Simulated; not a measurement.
A relaxed cell of Ta₃Bi₂I₃ is given with its symmetry left out. The cell was found from a structure generator's guess, not taken from experiment.

Theory: DFT PBE, scalar-relativistic, plane waves, PAW. Cutoff 420 eV, Γ-centred mesh, Gaussian smearing, no spin polarisation.

```
Ta Bi I
1.0
     2.78398    1.60733    9.37462
    -2.78398    1.60733    9.37462
     0.00000   -3.21466    9.37462
Ta Bi I
3 2 3
Direct
  0.50000 0.50000 0.00000
  0.00000 0.50000 0.50000
  0.50000 0.00000 0.50000
  0.76036 0.76036 0.76036
  0.23964 0.23964 0.23964
  0.05743 0.05743 0.05743
  0.94257 0.94257 0.94257
  0.50000 0.50000 0.50000
```

The zero of energy is the elements' standard structures at the same level; no fitted shifts are applied.

(1) What space group does it have?

(2) How far does it lie from the elements in energy?

(3) Is it a metal?

(4) From what recipe could a structure generator have reached it?

## Answers

(1) R-3m (No. 166). Conventional cell: a = 5.568 Å, c = 28.124 Å. Ta has 4 Ta at 2.78 Å, 2 Bi at 3.09 Å and 4 I at 3.22 Å; Bi is surrounded by 3 Ta at 3.09 Å, 3 I at 3.37 Å and 3 I at 3.81 Å; I on a site of symmetry 3m has 6 Ta at 3.22 Å, 1 I at 3.23 Å and 3 Bi at 3.37 Å; I on a site of symmetry -3m has 6 Bi at 3.81 Å.

(2) +0.58 eV/atom. It can't be a ground state, since the elements alone are lower.

(3) Yes, bands cross the Fermi level on the 6×6×6 mesh.

(4) One such recipe: species swapped into a database cell of K3Cu3As2 (R-3m, No. 166). Other recipes can lead to the same cell.

The last run used a 6×6×6 mesh for its 8-atom cell and Gaussian smearing of 0.10 eV. These runs have no spin–orbit coupling, which can matter for Bi, I and Ta. The reference form of I is held partly by dispersion forces, which this level lacks. Symmetry constrained the relaxation, so the result can be a saddle point.

Time and hardware: of two of the runs behind this (PBE cell relaxation; inputs of 8 atoms), the shorter needed 63 s of wall time and the longer 6 min, on one thread of Intel Xeon Platinum 8259CL (Skylake/Cascade Lake). Launch command: `dft run input.yaml --threads 1 --pin off --max-ram 2560MiB --backend cpu --events-out ev --progress --plain --runs-dir out`. The hosts were shared, so the times are rough. The program was a development build.
